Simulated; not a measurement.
All numbers below come from DFT PBE, scalar-relativistic, plane waves, PAW. Settings: cutoff 420 eV, Γ-centred meshes spaced at most about 0.3 Å⁻¹ (2π included), Gaussian smearing. No spin polarisation.

Temperature and zero-point effects are left out.

Compare these two cells of SnPb₃O₄, each relaxed at this level.

A.

```
CELL_PARAMETERS angstrom
4.00177 0.00000 0.00000
0.00000 4.00177 0.00000
0.00000 0.00000 10.91296
ATOMIC_POSITIONS crystal
Sn 0.50000 0.50000 0.39244
Pb 0.00000 0.00000 0.11676
Pb 0.00000 0.00000 0.60553
Pb 0.50000 0.50000 0.89483
O 0.00000 0.50000 0.00354
O 0.00000 0.50000 0.49168
O 0.50000 0.00000 0.00354
O 0.50000 0.00000 0.49168
```

B.

```
CELL_PARAMETERS angstrom
-2.83052 2.83052 5.41968
2.83052 -2.83052 5.41968
2.83052 2.83052 -5.41968
ATOMIC_POSITIONS crystal
Sn 0.85057 0.85057 0.00000
Pb 0.63816 0.13816 0.50000
Pb 0.13816 0.63816 0.50000
Pb 0.36271 0.36271 0.00000
O 0.99718 0.99718 0.48916
O 0.50802 0.50802 0.51084
O 0.99718 0.50802 0.00000
O 0.50802 0.99718 0.00000
```

Problem. Which placement of the atoms is lower in energy, and by how much?

Solution. B is lower, by 13 meV/atom. The two share one framework of sites and differ in which element sits where. A has space group P4mm (No. 99), 21.8 Å³/atom and a gap of 1.48 eV on its mesh; B has space group I4mm (No. 107), 21.7 Å³/atom and a gap of 1.33 eV. Counting O atoms around Pb and Sn (those within 1.25 times the shortest such distance or 1.15 times the sum of covalent radii), A and B both have Sn 4, Pb 4. In A, Sn is surrounded by 4 O at 2.28 Å; around Pb on its first site lie 4 O at 2.35 Å; O on its first site is surrounded by 4 Pb at 2.33–2.35 Å and 4 O at 2.83 Å; 3 more sites not described. In B, Sn has 4 O at 2.23 Å; around Pb on a site of symmetry 2mm lie 4 O at 2.36 Å; around O lie 1 Sn at 2.23 Å, 3 Pb at 2.36–2.37 Å and 4 O at 2.77–2.89 Å; 1 more site not described. Both come from invented guesses. Shaken at random and relaxed again, A came back. Shaken at random and relaxed again, B came back.

No dispersion correction is applied, so the spacing and binding between layers, chains or molecules are poorly described (P4mm, I4mm), and this can change margins and order among such cells. Spin–orbit coupling, which can matter for Pb, is left out. Kohn–Sham gaps at this level usually fall short of measured ones. The missing spin–orbit coupling can work the other way here.
